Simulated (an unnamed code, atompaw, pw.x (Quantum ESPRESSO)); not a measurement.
**Equation-of-state test of one PAW (atompaw) potential (Sc)**

```
Element                 : scandium
Generator               : atompaw 4.2.0.5
Type                    : PAW
Functional              : PBE
Relativity              : scalar-relativistic
Frozen core             : [Ar]
Valence charge          : 3
Reference configuration : 3d1 4s2 4p0
Partial waves           : 4s (bound): rc 3.00 bohr; 4s channel at 1.65 Ry: rc 3.00 bohr; 4p (bound, empty): rc 3.00 bohr; 4p channel at 3.7 Ry: rc 3.00 bohr; 3d (bound): rc 3.00 bohr; 3d channel at 0.7 Ry: rc 3.00 bohr
Local potential         : ultrasoft scheme with l = 3 at 0.5 Ry, radius 2.85 bohr
Core correction         : smooth core density matched at 2.10 bohr
Augmentation charge     : besselshape compensation charge, radius 2.30 bohr; PAW radius 3.00 bohr; waves and projectors: modrrkj vanderbiltortho
```

Crystal test: bcc Sc in pw.x 7.5, no spin, 13³ k-points, Fermi–Dirac smearing 0.01 Ry, cutoffs 40/400 Ry. The reference is all-electron LAPW (unnamed code) with the same functional, mesh and smearing; V0 and B0 come from Birch–Murnaghan fits to the pressures at five volumes. Errors are pseudo minus all-electron; Δ is the rms difference of the E(V) curves that follow from these fits, minima aligned, over ±6 % about the mean V0. Mesh and smearing are coarse, so the numbers serve the comparison and aren't converged zero-temperature values; the lattice is a test structure that the element need not adopt.

All-electron: a0 = 3.685 Å (V0 = 25.02 Å³/atom), B0 = 52.2 GPa.

Task: How far does the potential miss the all-electron equation of state?

Result: mean pressure error (GPa): +43.46. The pressure does not cross zero within the volumes sampled, so no fit is given. This is a poor potential for the solid.

```
V (Å³/atom)  P all-electron (GPa)  P pseudo (GPa)
     23.762                  2.92           48.18
     24.388                  1.38           45.73
     25.013                  0.01           43.45
     25.638                 -1.23           41.32
     26.264                 -2.35           39.33
```

Task: At the middle volume, how do free energy and pressure move when the wave cutoff is lowered (ecutrho held at 400 Ry)?

Result:

```
cutoff (Ry)  shift of F (meV/atom)  shift of P (GPa)
         18                  +76.6             -1.73
         24                  +42.9             +0.52
         32                  +35.7             +0.08
```

The 8 pw.x runs together took about 97 s on one core of a shared server CPU.
